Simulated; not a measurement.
**BaS₃: reading a single point**

```
Ba S
1.0
     7.08441    0.00000    0.00000
     0.00000    7.08441    0.00000
     0.00000    0.00000    4.13334
Ba S
2 6
Cartesian
  0.0000 0.0000 0.0000
  3.5422 3.5422 0.0000
  1.3594 4.9016 1.9971
  4.9016 5.7250 2.1362
  5.7250 2.1828 1.9971
  2.1828 1.3594 2.1362
  0.0000 3.5422 0.7164
  3.5422 0.0000 3.4170
```

The numbers come from plane-wave PAW DFT: r2SCAN, no spin polarisation, 500 eV, 4×4×6 Γ-centred k points, methfessel-paxton occupations (width 0.0758 eV). Nothing was relaxed.

(1) What is the character of the valence top and the conduction bottom?

(2) What is the band gap?

(3) Which atom feels the largest force, and which way?

(4) Is it stable against the elements?

(5) Give the Bader charges.

Origin: a known structure type with other elements, at an estimated volume, so it need not be a known compound. Caveats: atoms or cell far from equilibrium.

## Answers

(1) Within 0.7 eV of the edges, the states project mainly on S p (95 %) below the gap and on S p (86 %) above it.

(2) The gap is 1.43 eV, indirect (the least direct gap found is 1.46 eV).

(3) The largest is on S7 (and as large on other atoms): 2.12 eV/Å, components (0.00, 0.00, 2.12). It makes 56° with the line to a nearest neighbour, S5 at 2.31 Å.

(4) -1.15 eV an atom against the elements' usual phases (free molecules for gases, crystals otherwise, with no correction for O₂ or N₂), so it is bound against them; other compounds may still compete. Relaxing would lower it.

(5) Bader charges in e: Ba +1.51, S -0.66 to -0.19. In the mean Ba gives up most and S takes most.

Timing: the run behind this (8 atoms in its input) took 2 min (wall time) on one thread (processor not recorded). The program was a development build.
